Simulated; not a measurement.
An ordered 4-atom cell of MgGeSb₂ on the zincblende lattice (R3m) was relaxed with 5 functionals, cell and atoms free, the symmetry of the start kept (meshes: PBE 6×6×6, r2SCAN 6×6×6, PBEsol 6×6×6, LDA 6×6×6, HSE06 4×4×4). Simulation only: spin-unpolarised, and no claim that this is the phase found in nature.

The r2SCAN result:
```cif
data_structure
_symmetry_space_group_name_H-M 'P 1'
_symmetry_Int_Tables_number 1
_cell_length_a 7.8107
_cell_length_b 7.8107
_cell_length_c 7.8107
_cell_angle_alpha 33.283
_cell_angle_beta 33.283
_cell_angle_gamma 33.283
_cell_volume 127.76
loop_
_atom_site_label
_atom_site_type_symbol
_atom_site_fract_x
_atom_site_fract_y
_atom_site_fract_z
_atom_site_occupancy
Mg1 Mg 0.00585 0.00585 0.00585 1
Ge1 Ge 0.49325 0.49325 0.49325 1
Sb1 Sb 0.37635 0.37635 0.37635 1
Sb2 Sb 0.87455 0.87455 0.87455 1
```

Space group R3m (No. 160), trigonal; conventional cell a = 4.474 Å, c = 22.114 Å, 31.94 Å³ an atom. Mg is surrounded by 4 Sb at 2.71–2.90 Å; Ge is surrounded by 4 Sb at 2.59–2.79 Å; Sb is surrounded by 1 Ge at 2.59 Å and 3 Mg at 2.71 Å; Sb is surrounded by 3 Ge at 2.79 Å and 1 Mg at 2.90 Å.

Task: What lattice does HSE06 give?

Result: a = 4.476 Å, c = 22.102 Å; the volume differs by +0.1 % from r2SCAN's. Around Mg lie 4 Sb at 2.72–2.90 Å; around Ge lie 4 Sb at 2.59–2.78 Å; around Sb lie 1 Ge at 2.59 Å and 3 Mg at 2.72 Å (further sites aren't listed).

Task: How does the cell change with LDA?

Result: a = 4.388 Å, c = 21.988 Å; the volume differs by -4.3 % from r2SCAN's. Around Mg lie 4 Sb at 2.68–2.83 Å; around Ge lie 4 Sb at 2.57–2.74 Å; around Sb lie 1 Ge at 2.57 Å and 3 Mg at 2.68 Å (further sites aren't listed).

Task: Held at the r2SCAN cell, what mean stress do LDA and PBE find, and does its sign point to their own minimum?

Result: Yes. LDA -1.65 GPa, and its relaxed volume is -4.3 % from r2SCAN's; PBE +1.25 GPa, and its relaxed volume is +3.0 % from r2SCAN's. Compression counts positive, so a positive stress asks for a larger cell.

The cell is metallic with PBE, r2SCAN, PBEsol, LDA, HSE06, and these meshes limit the relaxed cells of a metal.

Wall times with 4 atoms in the input: LDA single point, 8.5 s; PBE band structure, 15 s; PBE relaxation, 40 s; LDA relaxation, 41 s; PBEsol relaxation, 44 s; r2SCAN relaxation, 79 s; HSE06 relaxation, 8.2 min. They ran on 2 threads of Arm Neoverse V1. Launch command: `dft run input.yaml --threads 2 --pin off --max-ram 2211MiB --backend cpu --events-out ev --progress --plain --runs-dir out`. The times give a sense of scale, and aren't a controlled comparison. The hosts were shared, and the program was a development build.
